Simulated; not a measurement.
Theory: DFT PBE, scalar-relativistic, plane waves, PAW. All cells share a 420 eV cutoff and Γ-centred k meshes spaced at most about 0.3 Å⁻¹ (about 0.25 or finer for metals, 2π included). No spin polarisation.

All energies are static (0 K, no zero-point motion).

Compare these two cells of Sc2F3, each relaxed at this level.

1.

```
Sc F
1.0
     3.81117    0.00000    0.00000
     0.00000    3.81117    0.00000
     0.00000    0.00000   10.56529
Sc F
4 6
Cartesian
  1.9056 0.0000 1.0732
  1.9056 0.0000 6.3559
  0.0000 1.9056 4.2094
  0.0000 1.9056 9.4921
  2.8584 2.8584 7.9240
  0.9528 0.9528 7.9240
  2.8584 0.9528 2.6413
  0.9528 2.8584 2.6413
  0.0000 0.0000 0.0000
  1.9056 1.9056 5.2826
```

2.

```
Sc F
1.0
     6.11591   -1.64803    0.00000
     6.11591    1.64803    0.00000
    -3.60630    0.00000    7.23385
Sc F
4 6
Direct
  0.64079 0.64079 0.30052
  0.35921 0.35921 0.69948
  0.90345 0.90345 0.06108
  0.09655 0.09655 0.93892
  0.16923 0.16923 0.50991
  0.83077 0.83077 0.49009
  0.45608 0.45608 0.25652
  0.27819 0.27819 0.89336
  0.54392 0.54392 0.74348
  0.72181 0.72181 0.10664
```

Question: Which would you expect to be lower, and how large is the difference?

Answer: Cell 2 is lower, by 288 meV/atom. Cell 1 has space group P4_2/n (No. 86), 15.3 Å³/atom and no gap on its mesh; cell 2 has space group C2/m (No. 12), 14.6 Å³/atom and a gap of 0.85 eV. Counting F atoms around Sc (those within 1.25 times the shortest such distance or 1.15 times the sum of covalent radii, 1.27 where that leaves under three), cell 1 has Sc 4 and cell 2 has Sc 5. The denser one is the lower, and pressure would at first widen the difference. Both come from invented guesses.

Kohn–Sham gaps at this level usually fall short of measured ones. Cells relaxed within their symmetry can be saddle points.
